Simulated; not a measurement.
Method: DFT PBE, scalar-relativistic, plane waves, PAW. All cells share a 420 eV cutoff and Γ-centred k meshes spaced at most about 0.3 Å⁻¹ (about 0.25 or finer for metals, 2π included). No spin polarisation.

Temperature and zero-point effects are left out.

Question: Which of these relaxed structures of HfO3 is the lowest in energy?
A.

```
CELL_PARAMETERS angstrom
3.83060 0.00000 0.00000
-1.91530 3.31740 0.00000
0.00000 0.00000 4.05676
ATOMIC_POSITIONS crystal
Hf 0.00000 0.00000 0.00000
O 0.00000 0.00000 0.50000
O 0.33333 0.66667 0.18707
O 0.33333 0.66667 0.81293
```

B.

```
CELL_PARAMETERS angstrom
4.14066 0.00000 0.00000
0.00000 4.14066 0.00000
0.00000 0.00000 4.14066
ATOMIC_POSITIONS crystal
Hf 0.00000 0.00000 0.00000
Hf 0.50000 0.50000 0.50000
O 0.25000 0.00000 0.50000
O 0.75000 0.00000 0.50000
O 0.50000 0.25000 0.00000
O 0.50000 0.75000 0.00000
O 0.00000 0.50000 0.25000
O 0.00000 0.50000 0.75000
```

Answer: B. The other, A, lies 0.54 eV/atom higher. Forms: B Pm-3n; A P-6m2. Counting O atoms around Hf (those within 1.25 times the shortest such distance or 1.15 times the sum of covalent radii, 1.27 where that leaves under three; a plus sign parts nearer from farther groups): B has Hf 12; A has Hf 2+6. A holds O–O pairs (shortest 1.52 Å, as in peroxide); in B the shortest O–O distance is 2.07 Å. Both come from invented guesses. The lowest form computed isn't among them: it has space group P2_1/m (No. 11), 12.9 Å³/atom and lies 0.37 eV/atom below the best shown.

Spin–orbit coupling, which can matter for Hf, is left out. Cells relaxed within their symmetry can be saddle points. Some types were kept out of the candidates beforehand, so the set may lack a known form.
